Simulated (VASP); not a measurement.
# K2Se in VASP: one cell, several levels of theory

Antifluorite K2Se, under -2.0 % biaxial strain in x and y, free along z is computed at one geometry. Runs: PBE, r2SCAN. The results are then set beside those of the unnamed code for the same cell.

The runs shown are made with VASP 6.6.1. PAW datasets, plane waves. The values are computed, spin-unpolarised, and not measurements.

## (1) The structure to begin with

The cell comes from an earlier relaxation with r2SCAN in another program, then strained, with the atoms relaxed again.

The symmetry is I4/mmm (No. 139, tetragonal); conventional cell a = 5.323 Å, c = 7.799 Å, 36.82 Å³ an atom. Around Se lie 8 K at 3.30 Å; around K lie 4 Se at 3.30 Å and 4 K at 3.76 Å.

Coordinates:

Space group I4/mmm (No. 139). a = 5.323 Å, b = 5.323 Å, c = 7.799 Å, α = 90.00°, β = 90.00°, γ = 90.00°
| atom | site | symmetry | x | y | z |
| --- | --- | --- | --- | --- | --- |
| Se | 2a | 4/mmm | 0.0000 | 0.0000 | 0.0000 |
| K | 4d | -4m2 | 0.0000 | 0.5000 | 0.2500 |

## (2) PBE at this geometry

File INCAR:

```
ENCUT = 520.000000
SIGMA = 0.020000
EDIFF = 1.00e-07
GGA = PE
PREC = Accurate
IBRION = -1
ISIF = 2
ISMEAR = -1
NBANDS = 19
NELM = 120
NSW = 0
LASPH = .TRUE.
LCHARG = .FALSE.
LWAVE = .FALSE.
LREAL = .FALSE.
```

File KPOINTS:

```
KPOINTS created by Atomic Simulation Environment
0
Gamma
6 6 6
0 0 0
```

File KPOINTS_OPT:

```
special points
7
Reciprocal
0.0000000000 0.0000000000 0.0000000000 1
0.5000000000 0.0000000000 0.5000000000 1
0.6250000000 0.2500000000 0.6250000000 1
0.3750000000 0.3750000000 0.7500000000 1
0.5000000000 0.5000000000 0.5000000000 1
0.5000000000 0.2500000000 0.7500000000 1
0.5000000000 0.5000000000 0.0000000000 1
```

File POSCAR:

```
Se K
 1.0000000000000000
     0.0000000000000000    3.7636885644999998    3.8993882711999999
     3.7636885644999998    0.0000000000000000    3.8993882711999999
     3.7636885644999998    3.7636885644999998    0.0000000000000000
 Se  K
   1   2
Cartesian
  0.0000000000000000  0.0000000000000000  0.0000000000000000
  1.8818442822499997  1.8818442822499997  1.9496941355999995
  5.6455328467499992  5.6455328467499992  5.8490824067999991
```

Potentials: the recommended PBE PAW datasets, 24 valence electrons in the neutral cell.

Started as:

```bash
mpirun -np 1 vasp_std
```

Printed to the terminal (iteration lines stand in OSZICAR):

```text
POSCAR found type information on POSCAR SeK
 POSCAR found :  2 types and       3 ions
 LDA part: xc-table for (Slater+PW92), standard interpolation
 POSCAR, INCAR and KPOINTS ok, starting setup
 FFT: planning ... GRIDC
 FFT: planning ... GRID_SOFT
 FFT: planning ... GRID
 WAVECAR not read
 entering main loop
 Start KPOINTS_OPT (optional k-point list driver)
k-point batch [1-7\7]
```

OSZICAR:

```text
N       E                     dE             d eps       ncg     rms          rms(c)
DAV:   1     0.154542897008E+03    0.15454E+03   -0.10802E+04  1140   0.108E+03
DAV:   2     0.254604101567E+01   -0.15200E+03   -0.14853E+03  1218   0.302E+02
DAV:   3    -0.964463751209E+01   -0.12191E+02   -0.12153E+02  1988   0.656E+01
DAV:   4    -0.992960877553E+01   -0.28497E+00   -0.28481E+00  1607   0.932E+00
DAV:   5    -0.994107443411E+01   -0.11466E-01   -0.11465E-01  1766   0.128E+00    0.498E+00
DAV:   6    -0.896730338379E+01    0.97377E+00   -0.22125E+00  1441   0.555E+00    0.413E+00
DAV:   7    -0.887127826498E+01    0.96025E-01   -0.95957E-01  1461   0.298E+00    0.261E+00
DAV:   8    -0.890101510122E+01   -0.29737E-01   -0.22287E-01  1293   0.186E+00    0.754E-01
DAV:   9    -0.888976415220E+01    0.11251E-01   -0.61855E-02  1321   0.736E-01    0.287E-01
DAV:  10    -0.889402816182E+01   -0.42640E-02   -0.76643E-03  1269   0.330E-01    0.885E-02
DAV:  11    -0.889416416274E+01   -0.13600E-03   -0.30105E-03  1371   0.174E-01    0.518E-02
DAV:  12    -0.889436814079E+01   -0.20398E-03   -0.70295E-04  1275   0.816E-02    0.307E-02
DAV:  13    -0.889435443876E+01    0.13702E-04   -0.31181E-04  1404   0.517E-02    0.820E-03
DAV:  14    -0.889435578641E+01   -0.13477E-05   -0.90572E-06  1556   0.145E-02    0.536E-03
DAV:  15    -0.889435604099E+01   -0.25458E-06   -0.39225E-06  1114   0.606E-03    0.273E-03
DAV:  16    -0.889435605780E+01   -0.16815E-07   -0.24250E-07  1089   0.207E-03
   1 F= -.88943561E+01 E0= -.88943561E+01  d E =-.112117E-12
       N       E                     dE             ncg
DAV:   1     0.275667093324E+03   -0.51492E+04      266
DAV:   2    -0.701414774395E+03   -0.97708E+03      287
DAV:   3    -0.782435060891E+03   -0.81020E+02      484
DAV:   4    -0.785149740373E+03   -0.27147E+01      393
DAV:   5    -0.785253478608E+03   -0.10374E+00      436
DAV:   6    -0.785254106250E+03   -0.62764E-03      396
DAV:   7    -0.785254119100E+03   -0.12850E-04      465
DAV:   8    -0.785254119493E+03   -0.39319E-06      369
DAV:   9    -0.785254119508E+03   -0.14576E-07      345
```

The lines after F= are the extra pass for the points of KPOINTS_OPT, at fixed density; their E is not a total energy.

From OUTCAR:

```text
k-points           NKPTS =     30   k-points in BZ     NKDIM =     30   number of bands    NBANDS=     19

   NELECT =      24.0000    total number of electrons

   dimension x,y,z NGX =    40 NGY =   40 NGZ =   40
   dimension x,y,z NGXF=    80 NGYF=   80 NGZF=   80

  energy-cutoff  :      520.00
  volume of cell :      110.47
      direct lattice vectors                 reciprocal lattice vectors
     0.000000000  3.763688564  3.899388271    -0.132848399  0.132848399  0.128225241
     3.763688564  0.000000000  3.899388271     0.132848399 -0.132848399  0.128225241
     3.763688564  3.763688564  0.000000000     0.132848399  0.132848399 -0.128225241

 k-points in reciprocal lattice and weights: KPOINTS created by Atomic Simulation Env
   0.00000000  0.00000000  0.00000000       0.005
   0.16666667  0.00000000  0.00000000       0.037
   0.33333333  0.00000000  0.00000000       0.037
   0.50000000  0.00000000  0.00000000       0.019
   0.16666667  0.16666667  0.00000000       0.009
   0.33333333  0.16666667  0.00000000       0.037
   0.50000000  0.16666667  0.00000000       0.037
  -0.33333333  0.16666667  0.00000000       0.037
[... 22 more k-points ...]

 E-fermi :   0.0251

 k-point     1 :       0.0000    0.0000    0.0000
  band No.  band energies     occupation
      1     -29.8679      2.00000
      2     -29.8070      2.00000
      3     -13.4739      2.00000
      4     -13.4739      2.00000
      5     -13.4053      2.00000
      6     -13.2699      2.00000
      7     -13.2541      2.00000
      8     -13.2541      2.00000
      9     -10.5970      2.00000
     10      -0.7386      2.00000
     11      -0.6978      2.00000
     12      -0.6978      2.00000
     13       1.6399      0.00000
     14       4.6900      0.00000
     15       4.8300      0.00000
     16       6.5827      0.00000
     17       6.9836      0.00000
     18       6.9836      0.00000
     19       7.2515      0.00000

 k-point     2 :       0.1667    0.0000    0.0000
  band No.  band energies     occupation
      1     -29.8637      2.00000
      2     -29.8109      2.00000
      3     -13.4656      2.00000
      4     -13.4606      2.00000
      5     -13.3997      2.00000
      6     -13.2969      2.00000
      7     -13.2760      2.00000
      8     -13.2703      2.00000
      9     -10.5495      2.00000
     10      -0.9220      2.00000
     11      -0.7007      2.00000
     12      -0.6664      2.00000
     13       2.2082      0.00000
     14       4.7090      0.00000
     15       4.8534      0.00000
     16       6.1994      0.00000
     17       6.8181      0.00000
     18       6.9223      0.00000
     19       6.9851      0.00000

 k-point     3 :       0.3333    0.0000    0.0000
  band No.  band energies     occupation
      1     -29.8522      2.00000
      2     -29.8217      2.00000
      3     -13.4528      2.00000
      4     -13.4235      2.00000
      5     -13.3867      2.00000
      6     -13.3547      2.00000
      7     -13.3133      2.00000
      8     -13.3099      2.00000
      9     -10.4599      2.00000
     10      -1.1635      2.00000
     11      -0.6544      2.00000
     12      -0.6031      2.00000
     13       3.2390      0.00000
     14       4.8114      0.00000
     15       4.9762      0.00000
     16       5.1485      0.00000
     17       6.5878      0.00000
     18       6.7808      0.00000
     19       6.8565      0.00000

 k-point     4 :       0.5000    0.0000    0.0000
  band No.  band energies     occupation
      1     -29.8368      2.00000
      2     -29.8367      2.00000
      3     -13.4556      2.00000
      4     -13.3833      2.00000
      5     -13.3740      2.00000
      6     -13.3657      2.00000
      7     -13.3501      2.00000
      8     -13.3464      2.00000
      9     -10.4175      2.00000
     10      -1.2359      2.00000
     11      -0.6312      2.00000
     12      -0.5712      2.00000
     13       4.0442      0.00000
     14       4.1797      0.00000
     15       4.9326      0.00000
     16       5.0910      0.00000
     17       6.7290      0.00000
     18       6.8580      0.00000
     19       6.8991      0.00000

[... the tables of k-points 5 to 30 left out ...]

  Total        0.8053432      0.8053432      0.3163171      0.0000000      0.0000000      0.0000000
  in kB       11.6798630     11.6798630      4.5875357      0.0000000      0.0000000      0.0000000
  external PRESSURE =       9.3157539 kB  Pullay stress =       0.0000000 kB

 POSITION                                       TOTAL-FORCE (eV/Angst)
 -----------------------------------------------------------------------------------
      0.00000      0.00000      0.00000        -0.000000     -0.000000     -0.000000
      1.88184      1.88184      1.94969        -0.000000     -0.000000     -0.000000
      5.64553      5.64553      5.84908         0.000000      0.000000      0.000000
 -----------------------------------------------------------------------------------
    total drift:                               -0.000000     -0.000000      0.000000

  FREE ENERGIE OF THE ION-ELECTRON SYSTEM (eV)
  ---------------------------------------------------
  free  energy   TOTEN  =        -8.8943560578 eV

  energy  without entropy=       -8.8943560578  energy(sigma->0) =       -8.89435606
```

Hardware: 1 MPI rank of Intel Xeon Platinum 8488C, shared host.

The levels at the points of KPOINTS_OPT are read from vasprun.xml.

Levels at the named points, in eV from the top of band v (v: the last filled band by count, c: the next):

```csv
point,v−1,v,c,c+1
Γ,-0.17,-0.17,2.17,5.22
X,-0.06,-0.04,3.36,4.92
U,-0.28,-0.06,3.60,5.12
K,-0.25,-0.01,3.59,5.25
L,-0.11,-0.05,4.57,4.71
W,-0.42,-0.05,3.60,5.44
```

PBE gives an indirect gap of 2.17 eV, from (0.50, 0.50, 0.00) to Γ; the least direct gap is 2.34 eV. Pressure: 0.93 GPa; the forces vanish within 0.01 eV/Å.

## (3) r2SCAN at this geometry

File INCAR:

```
ENCUT = 520.000000
SIGMA = 0.010000
EDIFF = 1.00e-07
ALGO = Normal
METAGGA = R2SCAN
PREC = Accurate
IBRION = -1
ISIF = 2
ISMEAR = 0
NBANDS = 19
NELM = 120
NSW = 0
LASPH = .TRUE.
LCHARG = .TRUE.
LELF = .TRUE.
LWAVE = .FALSE.
LREAL = .FALSE.
```

KPOINTS is that of step 2.

KPOINTS_OPT is that of step 2.

POSCAR is that of step 2.

Started as:

```bash
mpirun -np 1 vasp_std
```

Standard output, without the iteration lines:

```text
POSCAR found type information on POSCAR SeK
 POSCAR found :  2 types and       3 ions
 -----------------------------------------------------------------------------
|                                                                             |
|                                                                             |
|     You enforced a specific xc type in the INCAR file but a different       |
|     I HOPE YOU KNOW WHAT YOU ARE DOING!                                     |
|                                                                             |
 -----------------------------------------------------------------------------

 LDA part: xc-table for (None), standard interpolation
 POSCAR, INCAR and KPOINTS ok, starting setup
 FFT: planning ... GRIDC
 FFT: planning ... GRID_SOFT
 FFT: planning ... GRID
 WAVECAR not read
 entering main loop
 Start KPOINTS_OPT (optional k-point list driver)
k-point batch [1-7\7]
```

OSZICAR:

```text
N       E                     dE             d eps       ncg     rms          rms(c)
DAV:   1     0.131095255783E+03    0.13110E+03   -0.11088E+04  1140   0.111E+03
DAV:   2    -0.229761898505E+02   -0.15407E+03   -0.15048E+03  1218   0.316E+02
DAV:   3    -0.364459341895E+02   -0.13470E+02   -0.13419E+02  2058   0.691E+01
DAV:   4    -0.368297625367E+02   -0.38383E+00   -0.38351E+00  1698   0.107E+01
DAV:   5    -0.368443726763E+02   -0.14610E-01   -0.14609E-01  1749   0.143E+00    0.505E+00
DAV:   6    -0.302846400945E+02    0.65597E+01   -0.27808E+00  1786   0.136E+01    0.278E+00
DAV:   7    -0.301770581551E+02    0.10758E+00   -0.17624E+00  1423   0.483E+00    0.204E+00
DAV:   8    -0.302018197141E+02   -0.24762E-01   -0.97136E-02  1395   0.167E+00    0.119E+00
DAV:   9    -0.302169954518E+02   -0.15176E-01   -0.21946E-02  1254   0.124E+00    0.378E-01
DAV:  10    -0.302173074716E+02   -0.31202E-03   -0.81231E-04  1943   0.132E-01    0.228E-01
DAV:  11    -0.302182549978E+02   -0.94753E-03   -0.13687E-03  1245   0.248E-01    0.707E-02
DAV:  12    -0.302182505887E+02    0.44091E-05   -0.19150E-05  1711   0.257E-02    0.251E-02
DAV:  13    -0.302182641274E+02   -0.13539E-04   -0.28090E-05  1272   0.236E-02    0.111E-02
DAV:  14    -0.302182619035E+02    0.22238E-05   -0.62740E-06  1674   0.851E-03    0.238E-03
DAV:  15    -0.302182613131E+02    0.59047E-06   -0.80503E-07  1138   0.398E-03    0.117E-03
DAV:  16    -0.302182614562E+02   -0.14309E-06   -0.23088E-07  1215   0.173E-03    0.330E-04
DAV:  17    -0.302182614975E+02   -0.41339E-07   -0.10412E-08   810   0.570E-04
   1 F= -.30218261E+02 E0= -.30218261E+02  d E =-.729129E-88
       N       E                     dE             ncg
DAV:   1     0.194840597969E+03   -0.52300E+04      266
DAV:   2    -0.821788598082E+03   -0.10166E+04      287
DAV:   3    -0.906316193123E+03   -0.84528E+02      468
DAV:   4    -0.909378897792E+03   -0.30627E+01      385
DAV:   5    -0.909475352695E+03   -0.96455E-01      452
DAV:   6    -0.909475830821E+03   -0.47813E-03      382
DAV:   7    -0.909475837760E+03   -0.69391E-05      476
DAV:   8    -0.909475837859E+03   -0.99146E-07      366
```

From OUTCAR:

```text
k-points           NKPTS =     30   k-points in BZ     NKDIM =     30   number of bands    NBANDS=     19

   NELECT =      24.0000    total number of electrons

   dimension x,y,z NGX =    40 NGY =   40 NGZ =   40
   dimension x,y,z NGXF=    80 NGYF=   80 NGZF=   80

  energy-cutoff  :      520.00
  volume of cell :      110.47
      direct lattice vectors                 reciprocal lattice vectors
     0.000000000  3.763688564  3.899388271    -0.132848399  0.132848399  0.128225241
     3.763688564  0.000000000  3.899388271     0.132848399 -0.132848399  0.128225241
     3.763688564  3.763688564  0.000000000     0.132848399  0.132848399 -0.128225241

 k-points in reciprocal lattice and weights: KPOINTS created by Atomic Simulation Env
   0.00000000  0.00000000  0.00000000       0.005
   0.16666667  0.00000000  0.00000000       0.037
   0.33333333  0.00000000  0.00000000       0.037
   0.50000000  0.00000000  0.00000000       0.019
   0.16666667  0.16666667  0.00000000       0.009
   0.33333333  0.16666667  0.00000000       0.037
   0.50000000  0.16666667  0.00000000       0.037
  -0.33333333  0.16666667  0.00000000       0.037
[... 22 more k-points ...]

 E-fermi :  -0.6582

 k-point     1 :       0.0000    0.0000    0.0000
  band No.  band energies     occupation
      1     -31.3811      2.00000
      2     -31.3221      2.00000
      3     -14.2110      2.00000
      4     -14.2110      2.00000
      5     -14.1405      2.00000
      6     -14.0102      2.00000
      7     -13.9978      2.00000
      8     -13.9978      2.00000
      9     -11.2273      2.00000
     10      -1.0075      2.00000
     11      -0.9670      2.00000
     12      -0.9670      2.00000
     13       1.7688      0.00000
     14       4.9041      0.00000
     15       5.0564      0.00000
     16       6.8061      0.00000
     17       7.2452      0.00000
     18       7.2452      0.00000
     19       7.6393      0.00000

 k-point     2 :       0.1667    0.0000    0.0000
  band No.  band energies     occupation
      1     -31.3769      2.00000
      2     -31.3258      2.00000
      3     -14.2032      2.00000
      4     -14.1982      2.00000
      5     -14.1354      2.00000
      6     -14.0389      2.00000
      7     -14.0177      2.00000
      8     -14.0135      2.00000
      9     -11.1787      2.00000
     10      -1.1740      2.00000
     11      -0.9697      2.00000
     12      -0.9355      2.00000
     13       2.3223      0.00000
     14       4.9089      0.00000
     15       5.0676      0.00000
     16       6.4104      0.00000
     17       7.1784      0.00000
     18       7.2426      0.00000
     19       7.3133      0.00000

 k-point     3 :       0.3333    0.0000    0.0000
  band No.  band energies     occupation
      1     -31.3658      2.00000
      2     -31.3363      2.00000
      3     -14.1931      2.00000
      4     -14.1622      2.00000
      5     -14.1248      2.00000
      6     -14.0952      2.00000
      7     -14.0553      2.00000
      8     -14.0497      2.00000
      9     -11.0866      2.00000
     10      -1.4107      2.00000
     11      -0.9236      2.00000
     12      -0.8718      2.00000
     13       3.3542      0.00000
     14       4.9842      0.00000
     15       5.1681      0.00000
     16       5.3379      0.00000
     17       7.0015      0.00000
     18       7.1454      0.00000
     19       7.2189      0.00000

 k-point     4 :       0.5000    0.0000    0.0000
  band No.  band energies     occupation
      1     -31.3509      2.00000
      2     -31.3508      2.00000
      3     -14.1988      2.00000
      4     -14.1234      2.00000
      5     -14.1147      2.00000
      6     -14.1057      2.00000
      7     -14.0881      2.00000
      8     -14.0845      2.00000
      9     -11.0429      2.00000
     10      -1.4860      2.00000
     11      -0.9003      2.00000
     12      -0.8398      2.00000
     13       4.1578      0.00000
     14       4.3644      0.00000
     15       5.0999      0.00000
     16       5.2689      0.00000
     17       7.0842      0.00000
     18       7.2113      0.00000
     19       7.2544      0.00000

[... the tables of k-points 5 to 30 left out ...]

  Total        0.4894019      0.4894019      0.0120146      0.0000000     -0.0000000     -0.0000000
  in kB        7.0977779      7.0977779      0.1742474      0.0000000     -0.0000000     -0.0000000
  external PRESSURE =       4.7899344 kB  Pullay stress =       0.0000000 kB

 POSITION                                       TOTAL-FORCE (eV/Angst)
 -----------------------------------------------------------------------------------
      0.00000      0.00000      0.00000         0.000000      0.000000     -0.000000
      1.88184      1.88184      1.94969         0.000000      0.000000      0.000000
      5.64553      5.64553      5.84908        -0.000000     -0.000000     -0.000000
 -----------------------------------------------------------------------------------
    total drift:                               -0.000000     -0.000000      0.000000

  FREE ENERGIE OF THE ION-ELECTRON SYSTEM (eV)
  ---------------------------------------------------
  free  energy   TOTEN  =       -30.2182614975 eV

  energy  without entropy=      -30.2182614975  energy(sigma->0) =      -30.21826150
```

Hardware: 1 MPI rank of Intel Xeon Platinum 8488C, shared host.

The levels at the points of KPOINTS_OPT are read from vasprun.xml.

Levels at the named points, in eV from the top of band v (v: the last filled band by count, c: the next):

```
point    v−1      v     c   c+1
    Γ  -0.17  -0.17  2.57  5.70
    X  -0.06  -0.04  3.58  5.53
    U  -0.27  -0.06  3.83  5.71
    K  -0.24  -0.01  3.82  5.85
    L  -0.10  -0.04  4.95  5.16
    W  -0.40  -0.05  3.83  6.02
```

r2SCAN gives an indirect gap of 2.57 eV, from (0.50, 0.50, 0.00) to Γ; the least direct gap is 2.74 eV. Pressure: 0.48 GPa; the forces vanish within 0.01 eV/Å.

The maps below are laid out on this run's own conventional cell (a, b, c = 5.323, 5.323, 7.799 Å).

Density in a lattice plane of the grid's cell (edges 5.32 and 7.80 Å, at 0.000 of the third edge), which holds Se and K.

Values in e/Å³, 12 rows by 8 columns:
```
 0.81  0.62  0.15  0.07  0.10  0.07  0.15  0.62
 0.25  0.16  0.08  0.66  2.14  0.66  0.08  0.16
 0.04  0.04  0.08  2.03  4.59  2.03  0.08  0.04
 0.01  0.01  0.04  0.68  2.14  0.68  0.04  0.01
 0.00  0.00  0.01  0.05  0.10  0.05  0.01  0.00
 0.00  0.00  0.01  0.01  0.02  0.01  0.01  0.00
 0.00  0.00  0.01  0.05  0.10  0.05  0.01  0.00
 0.01  0.01  0.04  0.68  2.14  0.68  0.04  0.01
 0.04  0.04  0.08  2.03  4.59  2.03  0.08  0.04
 0.25  0.16  0.08  0.66  2.14  0.66  0.08  0.16
 0.81  0.62  0.15  0.07  0.10  0.07  0.15  0.62
-0.35  0.81  0.22  0.04  0.02  0.04  0.22  0.81
```
Columns run along the first of these edges and rows up along the second, over one cell in 8 and 12 even steps from the bottom left corner. Atoms in the plane (fractional): Se at (0.00, 0.00), K at (0.50, 0.75), K at (0.50, 0.25).

ELF in the same plane.

Ten even steps from ' ' (0.01) to '@' (0.86):
```
##%%@@@@%%==          ==%%@@@@%%
@@@@@@@@++    --++--    ++@@@@@@
@@@@@@**  ..**@@@@@@**..  **@@@@
%%%%**..  ++@@%%##%%@@++  ..**%%
****::  ..##@@**--**@@##..  ::**
--::    ..##@@%%##%%@@##..    ::
          ==%%@@@@@@%%==        
            ..==++==..          
                                
                                
                                
            ..==++==..          
          ==%%@@@@@@%%==        
--::    ..##@@%%##%%@@##..    ::
****::  ..##@@**--**@@##..  ::**
%%%%**..  ++@@%%##%%@@++  ..**%%
@@@@@@**  ..**@@@@@@**..  **@@@@
@@@@@@@@++    --++--    ++@@@@@@
##%%@@@@%%==          ==%%@@@@%%
==**@@@@@@##::      ::##@@@@@@**
```
Columns run along the first of these edges and rows up along the second, over one cell in 16 and 20 even steps from the bottom left corner. Atoms in the plane (fractional): Se at (0.00, 0.00), K at (0.50, 0.75), K at (0.50, 0.25).

Both are smooth fields of the valence electrons: close to the nuclei they are not physical.

Outside the cores ELF peaks at 0.87 in the shell around Se, 0.9 Å from Se.

## (4) What came out

```
 level  gap (eV)  pressure (GPa)  unnamed: gap (eV)  unnamed: pressure (GPa)
   PBE      2.17            0.93              2.17                    0.89
r2SCAN      2.57            0.48              2.56                    0.46
```

**Reading.** The gap runs from 2.17 eV (PBE) to 2.57 eV (r2SCAN). The two programs agree on the gap within 0.01 eV, far less than the spread between functionals. Datasets and cutoffs are each program's own. VASP's cell holds 24 valence electrons and the unnamed code's 34.

Wall time of the runs with 3 atoms in the input: PBE single point, 80 s; r2SCAN single point, 3.5 min. They ran on one MPI rank of Intel Xeon Platinum 8488C. Each time covers all that its run computed. The machines were shared, so the times are rough.
